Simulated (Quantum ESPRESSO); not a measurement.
# MnHg2Ir (P6/mmm) in Quantum ESPRESSO: reference runs

How does MnHg2Ir come out in PBE? The cell is run as given.

Everything below comes from runs of Quantum ESPRESSO 7.5. Logs are shortened: lines on timing, memory, paths and dates and some standing lists are left out, and cuts for length are marked.

## Step 1: The structure

It takes space group P6/mmm (No. 191, hexagonal). The conventional cell has a = 3.417 Å, b = 3.417 Å, c = 7.749 Å, α = 90.00°, β = 90.00°, γ = 120.00°. Mn (site symmetry 6/mmm) is surrounded by 2 Hg at 1.95 Å. Hg (site symmetry 6mm) is surrounded by 1 Ir at 1.92 Å and 1 Mn at 1.95 Å. Ir (site symmetry 6/mmm) has 2 Hg at 1.92 Å as nearest neighbours.

The cell was built by a generator and needn't be a form met in nature.

## Step 2: Single point, PBE, collinear spin, ferromagnetic start

Input file pw.in:

```
&CONTROL
  calculation = 'scf'
  prefix = 'pwscf'
  outdir = './tmp'
  pseudo_dir = './pseudo'
  tprnfor = .true.
  tstress = .true.
  disk_io = 'low'
/
&SYSTEM
  ibrav = 0
  nat = 4
  ntyp = 3
  ecutwfc = 65
  ecutrho = 780
  nbnd = 49
  occupations = 'smearing'
  smearing = 'fd'
  degauss = 0.00367493
  nspin = 2
  starting_magnetization(1) = 0.2667
  starting_magnetization(2) = 0
  starting_magnetization(3) = 0.04
/
&ELECTRONS
  conv_thr = 8d-10
  electron_maxstep = 120
  mixing_beta = 0.3
/
ATOMIC_SPECIES
Mn    54.9380 mn_pbe_v1.5.uspp.F.UPF
Hg   200.5920 Hg_ONCV_PBE-1.0.oncvpsp.upf
Ir   192.2170 Ir_pbe_v1.2.uspp.F.UPF
CELL_PARAMETERS angstrom
   3.4174051000    0.0000000000    0.0000000000
  -1.7087025500    2.9595596300    0.0000000000
   0.0000000000    0.0000000000    7.7490903000
ATOMIC_POSITIONS crystal
Mn     0.0000000000    0.0000000000    0.5000000000
Hg     0.0000000000    0.0000000000    0.2483074000
Hg     0.0000000000    0.0000000000    0.7516926000
Ir     0.0000000000    0.0000000000    0.0000000000
K_POINTS automatic
9 9 4 0 0 0
```

Input file pp_density.in:

```
&INPUTPP
  prefix = 'pwscf'
  outdir = './tmp'
  filplot = 'density.dat'
  plot_num = 0
/
&PLOT
  nfile = 1
  filepp(1) = 'density.dat'
  iflag = 3
  output_format = 6
  fileout = 'density.cube'
/
```

Input file pp_potential.in:

```
&INPUTPP
  prefix = 'pwscf'
  outdir = './tmp'
  filplot = 'potential.dat'
  plot_num = 11
/
&PLOT
  nfile = 1
  filepp(1) = 'potential.dat'
  iflag = 3
  output_format = 6
  fileout = 'potential.cube'
/
```

Input file pp_spin.in:

```
&INPUTPP
  prefix = 'pwscf'
  outdir = './tmp'
  filplot = 'spin.dat'
  plot_num = 6
/
&PLOT
  nfile = 1
  filepp(1) = 'spin.dat'
  iflag = 3
  output_format = 6
  fileout = 'spin.cube'
/
```

Potentials or basis: SSSP 1.3 efficiency PBE.

Run with:

```
$ OMP_NUM_THREADS=1 pw.x -in pw.in > pw.out
$ OMP_NUM_THREADS=1 pp.x -in pp_density.in > pp_density.out
$ OMP_NUM_THREADS=1 pp.x -in pp_potential.in > pp_potential.out
$ OMP_NUM_THREADS=1 pp.x -in pp_spin.in > pp_spin.out
```

pw.out:

```text
This program is part of the open-source Quantum ESPRESSO suite
     for quantum simulation of materials; please cite
[... 9 lines left out ...]
     --------------------
     sticks:   dense  smooth     PW     G-vecs:    dense   smooth      PW
     Sum        2233     745    211               194483    37431    5891

     Using Slab Decomposition

     bravais-lattice index     =            0
     lattice parameter (alat)  =       6.4580  a.u.
     unit-cell volume          =     528.8967 (a.u.)^3
     number of atoms/cell      =            4
     number of atomic types    =            3
     number of electrons       =        70.00
     number of Kohn-Sham states=           49
     kinetic-energy cutoff     =      65.0000  Ry
     charge density cutoff     =     780.0000  Ry
     scf convergence threshold =      8.0E-10
     mixing beta               =       0.3000
     number of iterations used =            8  plain     mixing
     Exchange-correlation= SLA  PW   PBE  PBE
                           (   1   4   3   4   0   0   0)

     celldm(1)=   6.457960  celldm(2)=   0.000000  celldm(3)=   0.000000
     celldm(4)=   0.000000  celldm(5)=   0.000000  celldm(6)=   0.000000

     crystal axes: (cart. coord. in units of alat)
               a(1) = (   1.000000   0.000000   0.000000 )
               a(2) = (  -0.500000   0.866025   0.000000 )
               a(3) = (   0.000000   0.000000   2.267536 )

     reciprocal axes: (cart. coord. in units 2 pi/alat)
               b(1) = (  1.000000  0.577350 -0.000000 )
               b(2) = (  0.000000  1.154701  0.000000 )
               b(3) = (  0.000000 -0.000000  0.441007 )

     PseudoPot. # 1 for Mn read from file:
     mn_pbe_v1.5.uspp.F.UPF
     Pseudo is Ultrasoft + core correction, Zval = 15.0
     Generated by new atomic code, or converted to UPF format
     Using radial grid of  859 points,  6 beta functions with:
                l(1) =   0
                l(2) =   0
                l(3) =   1
                l(4) =   1
                l(5) =   2
                l(6) =   2
     Q(r) pseudized with  8 coefficients,  rinner =    0.950   0.950   0.950
                                                       0.950   0.950

     PseudoPot. # 2 for Hg read from file:
     Hg_ONCV_PBE-1.0.oncvpsp.upf
     Pseudo is Norm-conserving, Zval = 20.0
     Generated using ONCVPSP code by D. R. Hamann
     Using radial grid of 1262 points,  8 beta functions with:
                l(1) =   0
                l(2) =   0
                l(3) =   1
                l(4) =   1
                l(5) =   2
                l(6) =   2
                l(7) =   3
                l(8) =   3

     PseudoPot. # 3 for Ir read from file:
     Ir_pbe_v1.2.uspp.F.UPF
     Pseudo is Ultrasoft + core correction, Zval = 15.0
     Generated by new atomic code, or converted to UPF format
     Using radial grid of  983 points,  7 beta functions with:
                l(1) =   0
                l(2) =   0
                l(3) =   1
                l(4) =   1
                l(5) =   1
                l(6) =   2
                l(7) =   2
     Q(r) pseudized with  8 coefficients,  rinner =    1.400   1.400   1.400
                                                       1.400   1.400

     atomic species   valence    mass     pseudopotential
     Mn               15.00    54.93800     Mn( 1.00)
     Hg               20.00   200.59200     Hg( 1.00)
     Ir               15.00   192.21700     Ir( 1.00)

     Starting magnetic structure
     atomic species   magnetization
     Mn              0.267
     Hg              0.000
     Ir              0.040

     24 Sym. Ops., with inversion, found

   Cartesian axes

     site n.     atom                  positions (alat units)
         1        Mn     tau(   1) = (   0.0000000   0.0000000   1.1337682  )
         2        Hg     tau(   2) = (   0.0000000   0.0000000   0.5630461  )
         3        Hg     tau(   3) = (   0.0000000   0.0000000   1.7044903  )
         4        Ir     tau(   4) = (   0.0000000   0.0000000   0.0000000  )

     number of k points=    36  Fermi-Dirac smearing, width (Ry)=  0.0037
                       cart. coord. in units 2pi/alat
        k(    1) = (   0.0000000   0.0000000   0.0000000), wk =   0.0030864
        k(    2) = (   0.0000000   0.0000000   0.1102518), wk =   0.0061728
        k(    3) = (   0.0000000   0.0000000  -0.2205036), wk =   0.0030864
        k(    4) = (   0.0000000   0.1283001   0.0000000), wk =   0.0185185
        k(    5) = (   0.0000000   0.1283001   0.1102518), wk =   0.0370370
        k(    6) = (   0.0000000   0.1283001  -0.2205036), wk =   0.0185185
[... 28 lines left out ...]
        k(   35) = (   0.3333333   0.5773503   0.1102518), wk =   0.0123457
        k(   36) = (   0.3333333   0.5773503  -0.2205036), wk =   0.0061728

     Dense  grid:   194483 G-vectors     FFT dimensions: (  60,  60, 135)

     Smooth grid:    37431 G-vectors     FFT dimensions: (  36,  36,  75)

     Check: negative core charge=   -0.000006
     Generating pointlists ...
     new r_m :   0.2354 (alat units)  1.5204 (a.u.) for type    1
     new r_m :   0.2323 (alat units)  1.4999 (a.u.) for type    2
     new r_m :   0.2323 (alat units)  1.4999 (a.u.) for type    3

     Initial potential from superposition of free atoms

     starting charge      68.9997, renormalised to      70.0000

     negative rho (up, down):  1.900E-01 1.753E-01
     Starting wfcs are   45 randomized atomic wfcs +    4 random wfcs

     Self-consistent Calculation

     iteration #  1     ecut=    65.00 Ry     beta= 0.30
     Davidson diagonalization with overlap
     ethr =  1.00E-02,  avg # of iterations =  7.3

     negative rho (up, down):  1.743E-01 1.626E-01

     total energy              =   -1009.30532852 Ry
     estimated scf accuracy    <       5.69225091 Ry

     total magnetization       =     1.92 Bohr mag/cell
     absolute magnetization    =     2.19 Bohr mag/cell
[... 43 lines left out ...]
     total energy              =   -1011.48304955 Ry
     estimated scf accuracy    <       0.01907157 Ry

     total magnetization       =     3.11 Bohr mag/cell
     absolute magnetization    =     3.29 Bohr mag/cell

     iteration #  6     ecut=    65.00 Ry     beta= 0.30
     Davidson diagonalization with overlap
     c_bands:  1 eigenvalues not converged
     c_bands:  5 eigenvalues not converged
     c_bands:  1 eigenvalues not converged
     ethr =  2.72E-05,  avg # of iterations = 10.6

     negative rho (up, down):  1.679E-01 1.660E-01

     total energy              =   -1011.48625274 Ry
     estimated scf accuracy    <       0.01532750 Ry

     total magnetization       =     3.14 Bohr mag/cell
     absolute magnetization    =     3.33 Bohr mag/cell

     iteration #  7     ecut=    65.00 Ry     beta= 0.30
     Davidson diagonalization with overlap
     ethr =  2.19E-05,  avg # of iterations =  1.2
[... 105 lines left out ...]
     iteration # 16     ecut=    65.00 Ry     beta= 0.30
     Davidson diagonalization with overlap
     ethr =  3.58E-12,  avg # of iterations =  3.1

     negative rho (up, down):  1.651E-01 1.688E-01

     Magnetic moment per site  (integrated on atomic sphere of radius R)
     atom   1 (R=0.235)  charge= 12.2677  magn=  2.5131
     atom   2 (R=0.232)  charge= 14.5336  magn=  0.0513
     atom   3 (R=0.232)  charge= 14.5336  magn=  0.0513
     atom   4 (R=0.232)  charge=  9.7742  magn= -0.0647

     End of self-consistent calculation

 ------ SPIN UP ------------

          k = 0.0000 0.0000 0.0000 (  4675 PWs)   bands (ev):

  -100.9334-100.9281 -64.8409 -50.5432 -50.2487 -49.0552 -49.0552 -49.0526
   -49.0526 -34.4861 -33.7147 -33.5568 -33.5568 -32.3870 -32.3870   2.7285
     5.1845   5.1845   6.6989   6.8046   6.8046   7.1511   7.6176   7.6176
     7.7512   7.7512   9.7130  11.2353  12.8789  12.8789  13.0601  13.8620
    13.8620  13.9680  14.4114  14.4114  16.4970  16.4970  18.6970  24.8866
    24.8866  26.3111  26.5864  27.4333  28.7325  29.5319  30.1032  30.1032
    30.4936
[... 343 lines left out ...]
  -100.9332-100.9278 -64.8398 -50.4587 -50.3341 -49.0622 -49.0622 -49.0609
   -49.0609 -34.3333 -33.8631 -33.5675 -33.5675 -32.4164 -32.4164   3.6955
     5.1314   5.1314   5.6262   5.9824   5.9824   7.8268   7.8268   7.8693
     7.8693  12.3221  12.5599  13.2579  13.2579  13.4458  13.4458  14.2555
    14.2555  14.5488  14.5488  15.8115  16.5496  18.3553  18.3553  18.5597
    18.5597  19.8789  20.9261  22.9058  22.9058  23.5473  23.5473  27.4331
    31.8766

 ------ SPIN DOWN ----------

          k = 0.0000 0.0000 0.0000 (  4675 PWs)   bands (ev):

  -100.8982-100.8929 -61.6355 -50.4764 -50.1777 -49.0098 -49.0098 -49.0073
   -49.0073 -34.4347 -32.4598 -32.4598 -31.2922 -30.1300 -30.1300   2.8592
     5.3154   5.3154   6.7133   6.8801   6.8801   7.1667   7.6482   7.6482
     7.7710   7.7710   9.7599  11.4498  13.6304  13.9579  13.9579  14.2657
    14.2657  15.1589  16.8276  16.8276  17.9535  17.9535  18.7592  25.1842
    25.1842  26.5027  26.8565  27.4491  28.5996  29.4920  30.2798  30.2799
    31.0967
[... 343 lines left out ...]
  -100.8980-100.8926 -61.6343 -50.3898 -50.2648 -49.0170 -49.0170 -49.0155
   -49.0155 -34.4004 -32.4890 -32.4890 -31.3226 -30.1432 -30.1432   3.7212
     5.1859   5.1859   5.9374   6.1831   6.1831   7.8448   7.8448   7.9024
     7.9024  12.3100  12.8483  13.4903  13.4903  13.9996  13.9996  15.6063
    15.6063  16.4765  16.5559  16.5559  17.7007  19.0671  19.0671  19.1820
    19.1820  20.0874  21.3762  23.2357  23.2357  23.5952  23.5952  27.4440
    31.9469

     the Fermi energy is    16.0087 ev

!    total energy              =   -1011.48805725 Ry
     estimated scf accuracy    <          3.2E-10 Ry
     smearing contrib. (-TS)   =      -0.00201483 Ry
     internal energy E=F+TS    =   -1011.48604243 Ry

     The total energy is F=E-TS. E is the sum of the following terms:
     one-electron contribution =    -526.43705221 Ry
     hartree contribution      =     286.99417997 Ry
     xc contribution           =    -133.02605478 Ry
     ewald contribution        =    -639.01711541 Ry

     total magnetization       =     2.94 Bohr mag/cell
     absolute magnetization    =     3.35 Bohr mag/cell

     convergence has been achieved in  16 iterations

     negative rho (up, down):  1.651E-01 1.688E-01

     Forces acting on atoms (cartesian axes, Ry/au):

     atom    1 type  1   force =     0.00000000    0.00000000   -0.00000000
     atom    2 type  2   force =    -0.00000000   -0.00000000    0.63588598
     atom    3 type  2   force =    -0.00000000   -0.00000000   -0.63588598
     atom    4 type  3   force =     0.00000000    0.00000000    0.00000000

     Total force =     0.899279     Total SCF correction =     0.000065

     Computing stress (Cartesian axis) and pressure

     negative rho (up, down):  1.651E-01 1.688E-01
          total   stress  (Ry/bohr**3)                   (kbar)     P=     1135.15
  -0.00029370  -0.00000000   0.00000000          -43.21       -0.00        0.00
   0.00000000  -0.00029370   0.00000000            0.00      -43.21        0.00
   0.00000000   0.00000000   0.02373708            0.00        0.00     3491.85

=------------------------------------------------------------------------------=
   JOB DONE.
=------------------------------------------------------------------------------=
```

Wall time 7.1 min (1 thread of Intel Xeon Platinum 8488C (Sapphire Rapids), shared host); peak memory 1.2 GiB.

What came out:

| Property | Result |
| --- | --- |
| Free energy | -13761.9961 eV |
| Pressure | 113.5 GPa |
| Largest force | 16.349 eV/Å |
| Band gap on the k mesh | none (metal or under the smearing width) |
| Net moment | 2.94 μB per cell |
| Absolute moment | 3.35 μB per cell |
| Site moments | Mn +2.51; Hg +0.05; Ir -0.06 μB |
| Valence electrons inside the program's atomic spheres | Mn 12.27; Hg 14.53; Ir 9.77 |

Forces on the atoms (eV/Å):
```
Mn    0.000   0.000   0.000
Hg    0.000   0.000  16.349
Hg    0.000   0.000 -16.349
Ir    0.000   0.000   0.000
```

Levels at points of the mesh, in eV from the Fermi level:
Spin up:
| k point | band 32 | band 33 | band 34 | band 35 | band 36 | band 37 | band 38 | band 39 | band 40 | band 41 |
| --- | --- | --- | --- | --- | --- | --- | --- | --- | --- | --- |
| (0.00, 0.00, 0.00) | -2.15 | -2.15 | -2.04 | -1.60 | -1.60 | 0.49 | 0.49 | 2.69 | 8.88 | 8.88 |
| (0.00, 0.00, -0.50) | -1.71 | -1.71 | -1.65 | -1.65 | -1.06 | -1.06 | 0.80 | 0.85 | 10.54 | 10.99 |
Spin down:
```csv
k point,band 30,band 31,band 32,band 33,band 34,band 35,band 36,band 37,band 38,band 39
"(0.00, 0.00, 0.00)",-2.05,-2.05,-1.74,-1.74,-0.85,0.82,0.82,1.94,1.94,2.75
"(0.00, 0.00, -0.50)",-1.73,-1.73,-1.06,-1.06,0.69,0.69,0.81,0.81,0.96,1.74
```

Caveat: the pressure on the cell as given is tens of GPa; forces of over 1 eV/Å show positions far from the minimum, so gaps and moduli don't describe the material at rest. Spin-orbit coupling is left out, which matters for the levels of Hg, Ir.
